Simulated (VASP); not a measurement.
**A VASP 6.6.1 single-point calculation on ScAlN$_{2}$**

INCAR

```
PREC = Accurate
ISIF = 2
LREAL = .FALSE.
LCHARG = .FALSE.
NSW = 0
IBRION = -1
ENCUT = 520
ISMEAR = -1
GGA = PE
LASPH = .TRUE.
NELM = 67
LWAVE = .FALSE.
EDIF = 1E-7
NBANDS = 20
SIGMA = 0.02
```

KPOINTS

```
KPOINTS created by Atomic Simulation Environment
0
Gamma
12 12 6
0 0 0
```

POSCAR

```
Al Sc N
 1.0000000000000000
     3.3222976033129403    0.0000000000287195    0.0000000000000000
    -1.6611488016813416    2.8771941233868019    0.0000000000000000
     0.0000000000000000    0.0000000000000000    5.1666431348404078
 Al  Sc  N
   1   1   2
Cartesian
 -0.0000000000165811  1.9181294156007747 -0.0051965539837872
  1.6611488016481792  0.9590647078147471  2.5094370649767992
 -0.0000000000165811  1.9181294156007747  1.8706353805453531
  1.6611488016481792  0.9590647078147471  4.6667495944323489
```

The recommended PBE PAW datasets give the neutral cell 24 valence electrons.

Command

```
mpirun -np 1 vasp_std
```

Predict the outcome of this run.

It converged. Results: gap between bands v and c on the k mesh 3.20 eV; least direct gap on the k mesh 3.20 eV; pressure 3.1 GPa; largest force 0.13 eV/Å. Band v is the last that the valence electrons fill when counted band by band, and c is the next.

OSZICAR

```
N       E                     dE             d eps       ncg     rms          rms(c)
DAV:   1     0.250477912577E+03    0.25048E+03   -0.12073E+04  4000   0.122E+03
DAV:   2    -0.108854874845E+02   -0.26136E+03   -0.25297E+03  4140   0.381E+02
DAV:   3    -0.391426834767E+02   -0.28257E+02   -0.27420E+02  5900   0.120E+02
DAV:   4    -0.400007526126E+02   -0.85807E+00   -0.85599E+00  6076   0.228E+01
DAV:   5    -0.400100217466E+02   -0.92691E-02   -0.92666E-02  4960   0.213E+00    0.191E+01
DAV:   6    -0.324391580982E+02    0.75709E+01   -0.34517E+01  6508   0.485E+01    0.739E+00
DAV:   7    -0.324191342802E+02    0.20024E-01   -0.17369E+00  5908   0.123E+01    0.531E+00
DAV:   8    -0.323849917693E+02    0.34143E-01   -0.20554E-01  6380   0.501E+00    0.592E-01
DAV:   9    -0.323823029563E+02    0.26888E-02   -0.10132E-02  6360   0.119E+00    0.462E-01
DAV:  10    -0.323819570936E+02    0.34586E-03   -0.12491E-02  6392   0.110E+00    0.171E-01
DAV:  11    -0.323817903115E+02    0.16678E-03   -0.94478E-04  5608   0.240E-01    0.691E-02
DAV:  12    -0.323817717008E+02    0.18611E-04   -0.18598E-04  4752   0.152E-01
   1 F= -.32381772E+02 E0= -.32381772E+02  d E =-.149229E-10
```

One setting is odd (misspelt tag), but here it hardly changes the result.

On sound settings PBE gives a gap of 3.20 eV on its mesh and a pressure of 3.1 GPa for the intended cell. This run's energy (σ→0) differs from it by 0 meV an atom.

The VASP run behind this (4 atoms in its input) took 88 s of wall time on one MPI rank of Intel Xeon Platinum 8488C. The host was shared with other jobs, which can slow a run.
